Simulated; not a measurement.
MgS in the zincblende structure: a single-point calculation in a plane-wave code (r2SCAN+rVV10). The cell was relaxed beforehand with r2SCAN+rVV10.

```yaml
crystal:
  lattice:
    - [0.0, 2.8241877627, 2.8241877627]
    - [2.8241877627, 0.0, 2.8241877627]
    - [2.8241877627, 2.8241877627, 0.0]
  atoms:
    - { symbol: Mg, position: [0.0, 0.0, 0.0] }
    - { symbol: S, position: [0.25, 0.25, 0.25] }
kpoints:
  mp_grid: { grid: [8, 8, 8] }
  band_path:
    path:
      - [0.0, 0.0, 0.0]
      - [-0.5, -0.5, 0.0]
      - [-0.375, -0.375, 0.25]
      - [-0.375, 0.0, 0.375]
      - [0.0, 0.0, 0.5]
      - [-0.5, -0.25, 0.25]
    npoints: 1
hamiltonian:
  xc: r2scan
  dispersion: rvv10
scf:
  occupations: { method: fermi_dirac, width: 0.03 }
  n_extra_bands: 4
output:
  forces: true
  stress: true
  eigenvalues: true
```

In the abridged output below, numbers in square brackets stand for lines, or ends of lines, that were taken out.
```
scf.n_extra_bands = 4 over 8 filled bands (N_el = 16.0): the run solves 12 bands
Functional definition: r2SCAN+rVV10
Crystal: 2 atoms, lattice volume = 45.052 Å³
Basis set: ecut = 500 eV, 1139 PW (Γ)
[1]
rVV10 density: all electrons in the spheres
Free energy (F): -2834.500173 eV
[2]
--- Stress (GPa, compression-positive) ---
[3]
--- Band table (eV; the first three rows and the last of 29) ---
[4]
```

The rows of the band table are 0: (0, 0, 0) = Γ, 1: (0, 0, 1/8), 2: (0, 0, 1/4), 28: (1/4, -1/2, -1/4) = W.

Q: Give the withheld lines. They hold the Fermi energy and the band table, the stress, the symmetry found.

A:
```
[1]
Symmetry: 24 space group operations
Space group: F-43m (ITA 216)
[2]
Fermi energy:    4.974261 eV
[3]
       -0.045832       0.000000       0.000000
        0.000000      -0.045832       0.000000
        0.000000       0.000000      -0.045832
  P = ⅓ Tr σ = -0.0458 GPa (-0.458 kbar)
[4]
  k-point 0: bands = […, -38.6635, -38.6635, -8.8818, 2.8883, 2.8883, 2.8883, 6.9991, 11.4623, 11.4623, 11.4623]
  k-point 1: bands = […, -38.6636, -38.6636, -8.7898, 2.2211, 2.8345, 2.8345, 7.6478, 11.2851, 11.6466, 11.6466]
  k-point 2: bands = […, -38.6638, -38.6638, -8.5516, 1.0264, 2.7124, 2.7124, 8.5175, 11.3360, 11.6470, 11.6470]
  k-point 28: bands = […, -38.6652, -38.6646, -7.9236, 0.5979, 0.9942, 1.5364, 8.8121, 11.6242, 11.6251, 12.0960]
```
Only the leading digits can be foreseen; the rest is this run's record.

r2SCAN+rVV10 gives a direct gap of 4.11 eV at Γ. The mean stress is close to zero (-0.05 GPa).

Command: `dft run input.yaml --threads 2 --pin off --max-ram 2211MiB --backend cpu --events-out ev --progress --plain --runs-dir out`. Wall time 7.4 s on 2 threads of Arm Neoverse N1 (shared host); peak host memory 0.52 GiB.

The calculation is spin-unpolarised, and the structure need not be a phase that has been made.
